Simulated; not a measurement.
Method: DFT PBE, scalar-relativistic, plane waves, PAW. Settings: cutoff 420 eV, Γ-centred meshes spaced at most about 0.3 Å⁻¹, and about 0.25 Å⁻¹ or finer for metals (2π included), Gaussian smearing. No spin polarisation.

All energies are static (0 K, no zero-point motion).

Two relaxed structures of Li₂H₃:

1.

Space group Pn-3m:1 (No. 224). a = 4.405 Å, b = 4.405 Å, c = 4.405 Å, α = 90.00°, β = 90.00°, γ = 90.00°
```
atom  site  symmetry       x       y       z
  Li    4b      .-3m  0.2500  0.2500  0.2500
   H    6d     -42.m  0.0000  0.5000  0.5000
```

2.

Space group Pm (No. 6). a = 3.288 Å, b = 3.940 Å, c = 3.417 Å, α = 90.00°, β = 116.06°, γ = 90.00°
```tsv
atom	site	symmetry	x	y	z
Li	1a	m	0.2804	0.0000	0.8904
Li	1b	m	0.9517	0.5000	0.2571
H	1a	m	0.8724	0.0000	0.3164
H	1b	m	0.2866	0.5000	0.8975
H	1a	m	0.6671	0.0000	0.4763
```

Question: Which form is favoured at zero pressure, and by what margin per atom?

Answer: Cell 2 is lower, by 198 meV/atom. Cell 1 has space group Pn-3m (No. 224), 8.5 Å³/atom and no gap on its mesh; cell 2 has space group Pm (No. 6), 8.0 Å³/atom and no gap. Counting H atoms around Li (those within 1.25 times the shortest such distance or 1.15 times the sum of covalent radii; a plus sign parts nearer from farther groups; a slash parts the counts of unlike sites), cell 1 has Li 6 and cell 2 has Li 5+2/6+1. The denser one is the lower, and pressure would at first widen the difference. In cell 1, Li has 6 H at 1.91 Å; H has 4 Li at 1.91 Å and 4 H at 2.20 Å. In cell 2, Li on its first site has 6 H at 1.83–1.97 Å and 2 H at 2.28–2.37 Å; Li on its second site has 5 H at 1.97–2.01 Å and 2 H at 2.44 Å; H on its first site has 1 H at 1.04 Å, 2 Li at 1.83–1.85 Å, 2 Li at 2.01 Å and 1 Li at 2.37 Å; 2 more sites not described. Both come from invented guesses.

With hydrogen, zero-point motion can shift such differences by 10 meV/atom or more. Cells relaxed within their symmetry can be saddle points.
